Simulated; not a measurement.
H₂SO₄ — 17O NMR of the central transition

Cell: a COD entry whose atoms were relaxed with PBE, the cell held.

```cif
data_H2SO4
_symmetry_space_group_name_H-M 'C2/c'
_symmetry_Int_Tables_number 15
_cell_length_a 8.1310
_cell_length_b 4.7673
_cell_length_c 8.6335
_cell_angle_alpha 90.000
_cell_angle_beta 111.081
_cell_angle_gamma 90.000
loop_
_atom_site_label
_atom_site_type_symbol
_atom_site_symmetry_multiplicity
_atom_site_Wyckoff_symbol
_atom_site_fract_x
_atom_site_fract_y
_atom_site_fract_z
H H 8 f 0.3654 0.8483 0.8614
S S 4 e 0.5000 0.5742 0.7500
O7 O 8 f 0.1610 0.9171 0.8244
O11 O 8 f 0.4884 0.7721 0.8896
```

One atom of each set is listed; the run and its k-mesh use a cell of 14 atoms with edges of 4.71, 4.71, 8.63 Å.

Level of theory: DFT, r2SCAN, plane waves and PAW, scalar-relativistic, 500 eV cutoff, Γ-centred 6×6×3 k-points, Fermi–Dirac smearing 0.02 eV.

17O has I = 5/2 and Q = -25.58 mb (Pyykkö 2018); at 14.1 T its Larmor frequency is ν₀ = 81.4 MHz. Only the quadrupole interaction is simulated: positions count from each site's isotropic chemical shift, and J coupling is left out, as are shift anisotropy and dipolar coupling, which fast spinning averages.

(1) What does the 17O spectrum (fast magic-angle spinning) show for each site?

Results:

(1) 

```tsv
site	first shell	C_Q (MHz)	η	P_Q (MHz)	δ_QIS (ppm)	breadth (kHz)
O7	1 S at 1.44 Å; also 1 H at 1.61 Å	-8.56	0.06	8.57	-66.5	11.8
O11	1 H at 1.01 Å, 1 S at 1.56 Å, angle 111°	-9.50	0.84	10.6	-101	18.5
```

δ_QIS = −(ν_Q²/30ν₀²)[I(I+1) − 3/4](1 + η²/3) × 10⁶ ppm with ν_Q = 3|C_Q|/[2I(2I−1)]; it falls as 1/B₀² in ppm, and the breadth as 1/B₀ in kHz.

The broadest static pattern spans 61 kHz. The table holds for spinning faster than that; slower spinning leaves sidebands.

At O7 V_zz points along its bond to S (within 2°).

The largest force is 0.8 eV/Å, so the atoms aren't at the calculated equilibrium and relaxing them would move these values. The database positions were far from equilibrium, so the relaxed structure may not be the compound's real one.

Run time: the run behind this (14 atoms in its input) needed 21 s of wall time on one thread of Intel Xeon 6975P-C (Granite Rapids), with a peak memory of 0.88 GiB. Command: `dft run input.yaml --threads 1 --pin off --max-ram 2560MiB --backend cpu --events-out ev --progress --plain --runs-dir out`. The host was shared, so the time is rough. The program was a development build.
